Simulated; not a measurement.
An input:

```yaml
crystal:
  lattice:
    - [-1.3227084018, 1.3227084018, 1.3227084018]
    - [1.3227084018, -1.3227084018, 1.3227084018]
    - [1.3227084018, 1.3227084018, -1.3227084018]
  atoms:
    - { symbol: Mn, position: [0.0, 0.0, 0.0] }
hamiltonian:
  xc: r2scan
  pseudopotentials:
    kind: paw
    paw:
      Mn: "pseudopotentials/Mn.paw"
basis:
  ecutwfc: 500
  fft_grid_basis: typed
kpoints:
  mp_grid: { grid: [18, 18, 18], shift: [0, 0, 0] }
magnetization:
  spin_polarized: false
scf:
  occupations: { method: fermi_dirac, width: 0.1 }
  lower_state_search: "off"
output:
  stress: true
```

Output

```
Engine: dft, x86_64-unknown-linux-gnu
Pseudopotentials: kind: paw
Pseudopotential: Mn, paw, valence charge 15, recommended cutoff 500 eV (meta_gga) 
Functional definition: r2SCAN
  parameter k0 = 0.174
  parameter k1 = 0.065
  parameter a1 = 4.9479
  exchange = r2scan_x(k0 = k0, k1 = k1, a1 = a1)
  correlation = r2scan_c
Crystal: 1 atoms, lattice volume = 9.257 Å³
Basis set: ecut = 500 eV, 225 PW (Γ), exchange–correlation on 72×72×72 points (64 copies of the dense FFT grid, shifted against one another)
Bands: 12, of which v1, the nominal top of the filled ones, is band 8 counted from 1 (7 counted from 0)
Symmetry: 48 space group operations
Space group: Im-3m (ITA 229), of the structure as read, at distance tolerance 2.1e-5 Å
k-points: 195 of 5832
Non-local potential: Mn, projectors of the file, l = 0: 3, l = 1: 2, l = 2: 3, l = 3: 1
PAW form: soft (Blöchl's): semilocal exchange-correlation on the pseudo side does not see the compensation charge
PAW frozen core: Mn, regenerated for the run's functional (the file was generated under x = pbe(κ = 0.804, μ = 0.2195149727645171), c = pbe(β = 0.06672455060314922))
PAW one-centre angular grid: Mn, 590 points (default); XC on 160 Gauss nodes
Initial density: superposition of atomic densities (neutral atoms: chi_scale 0, normalization atom), corrected by the library's trained network
Initial wavefunctions: pseudopotential atomic-orbital guess
Functional: x = r2scan, c = r2scan; τ floored in thin density (d = 2e-4 eV/Å³)
SCF iter   1: F=-3903.240107 eV  HF=-3903.219663 eV  |F-HF|=2.04e-2  |Δ(HF+E_count)|=         —  Δρ=2.77e-2  dr2=4.13e-2  dr2_τ=7.50e-2  ethr=1.77e-3  ⟨swp⟩=4.6  Hψ=12248  notcnv=0
SCF iter   2: F=-3903.259337 eV  HF=-3903.274112 eV  |F-HF|=1.48e-2  |Δ(HF+E_count)|=   5.44e-2  Δρ=1.84e-2  dr2=1.72e-2  dr2_τ=3.92e-4  ethr=2.75e-4  ⟨swp⟩=2.6  Hψ=6636  notcnv=0
SCF iter   3: F=-3903.269816 eV  HF=-3903.269376 eV  |F-HF|=4.40e-4  |Δ(HF+E_count)|=   4.74e-3  Δρ=4.45e-3  dr2=2.60e-4  dr2_τ=4.32e-5  ethr=1.15e-4  ⟨swp⟩=2.3  Hψ=4755  notcnv=0
SCF iter   4: F=-3903.269831 eV  HF=-3903.269884 eV  |F-HF|=5.33e-5  |Δ(HF+E_count)|=   5.08e-4  Δρ=1.80e-3  dr2=1.47e-4  dr2_τ=5.23e-6  ethr=1.73e-6  ⟨swp⟩=2.0  Hψ=4440  notcnv=0
SCF iter   5: F=-3903.269885 eV  HF=-3903.269896 eV  |F-HF|=1.08e-5  |Δ(HF+E_count)|=   1.14e-5  Δρ=6.64e-4  dr2=2.17e-5  dr2_τ=4.10e-7  ethr=9.82e-7  ⟨swp⟩=1.4  Hψ=3407  notcnv=0
SCF iter   6: F=-3903.269890 eV  HF=-3903.269890 eV  |F-HF|=7.32e-9  |Δ(HF+E_count)|=   5.13e-6  Δρ=1.57e-5  dr2=8.38e-9  dr2_τ=1.12e-8  ethr=6.67e-10  ⟨swp⟩=3.9  Hψ=10065  notcnv=0
SCF iter   7: F=-3903.269890 eV  HF=-3903.269890 eV  |F-HF|=3.05e-11  |Δ(HF+E_count)|=   8.93e-9  Δρ=2.19e-6  dr2=2.23e-10  dr2_τ=2.86e-11  ethr=5.59e-11  ⟨swp⟩=1.9  Hψ=7388  notcnv=0
SCF 1 converged in 7 iterations: F = -3903.269890 eV  dr2 = 2.23e-10
SCF converged after 7 iterations
Free energy (F): -3903.269890 eV
Harris-Foulkes:  -3903.269890 eV  (|F-HF|=3.05e-11)
Internal energy: -3903.215189 eV  (E = F + TS)
E sigma→0 (E₀):  -3903.242540 eV
Entropy (-TS):   -0.054702 eV (-54.702 meV/atom)
Fermi energy:    24.503087 eV
--- Per-component energies (eV) ---
  E_band       = -123.350681
  E_kinetic    = 313.396606
  E_local      = -1400.537902  (includes V_loc(G=0)·N_el)
  E_nonlocal   = 237.136710
  E_hartree    = 594.819345
  E_xc         = -113.835745
  E_vxc        = -167.942678  (∫ρ·V_xc dr)
  E_paw        = -1305.372714  (= ΣΔE_a)
  E_vpaw       = -306.606748  (= ΣTr[D̂ρ^β])
  E_aug_tail   = -0.000004  (compensation charges beyond the density's cutoff)
  E_vtau       = 11.565213  (kinetic-family band-sum trace: ∫τ·v_τ [+ j·A + Jᵃ·Aᵃ] dr)
  E_ewald      = -2228.538442
  E_core_change = -0.283043  (= ΣΔE_core)
  E_smearing   = -0.054702  (= −TS)
  E_closure    = -0.000000  (closes the sum)
  Σ components = -3903.269890   (vs F -3903.269890, Δ=0.00e0)
--- Stress (GPa, compression-positive) ---
       51.287348      -0.000000       0.000000
        0.000000      51.287348       0.000000
       -0.000000      -0.000000      51.287348
  P = ⅓ Tr σ = 51.2873 GPa (512.873 kbar)
```

Command:

```sh
dft run input.yaml --threads 1 --pin off --max-ram 3584MiB --backend cpu --events-out ev --progress --plain --runs-dir out
```

On 1 thread of Intel(R) Xeon(R) Platinum 8259CL CPU @ 2.50GHz (Skylake/Cascade Lake) (shared host) this took about 8.3 s of wall time and 6.8 s of CPU time.
